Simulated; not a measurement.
Method: DFT PBE, scalar-relativistic, plane waves, PAW. All cells share a 420 eV cutoff and Γ-centred k meshes spaced at most about 0.3 Å⁻¹ (about 0.25 or finer for metals, 2π included). No spin polarisation.

Temperature and zero-point effects are left out.

Two forms of AlSe4 were relaxed alike.

A.

```
Al Se
1.0
    -2.81702    2.81702    3.79222
     2.81702   -2.81702    3.79222
     2.81702    2.81702   -3.79222
Al Se
1 4
Direct
  0.00000 0.00000 0.00000
  0.50000 0.50000 0.50000
  0.00000 0.00000 0.50000
  0.00000 0.50000 0.00000
  0.50000 0.00000 0.00000
```

B.

```
Al Se
1.0
    -3.08010    3.08010    3.08010
     3.08010   -3.08010    3.08010
     3.08010    3.08010   -3.08010
Al Se
1 4
Cartesian
  0.0000 0.0000 0.0000
  1.5400 1.5400 1.5400
  -1.5400 1.5400 1.5400
  1.5400 1.5400 -1.5400
  1.5400 -1.5400 1.5400
```

**Question.** Which would you expect to be lower, and how large is the difference?

**Answer.** A is lower, by 158 meV/atom. A has space group I4/mmm (No. 139), 24.1 Å³/atom and no gap on its mesh; B has space group Im-3m (No. 229), 23.4 Å³/atom and no gap. Counting Se atoms around Al (those within 1.25 times the shortest such distance or 1.15 times the sum of covalent radii, 1.27 where that leaves under three), A and B both have Al 8. Both come from invented guesses.

In I4/mmm, Im-3m an odd number of electrons in the primitive cell allows no gap without spin; a larger cell or a magnetic state could open one. Cells relaxed within their symmetry can be saddle points.
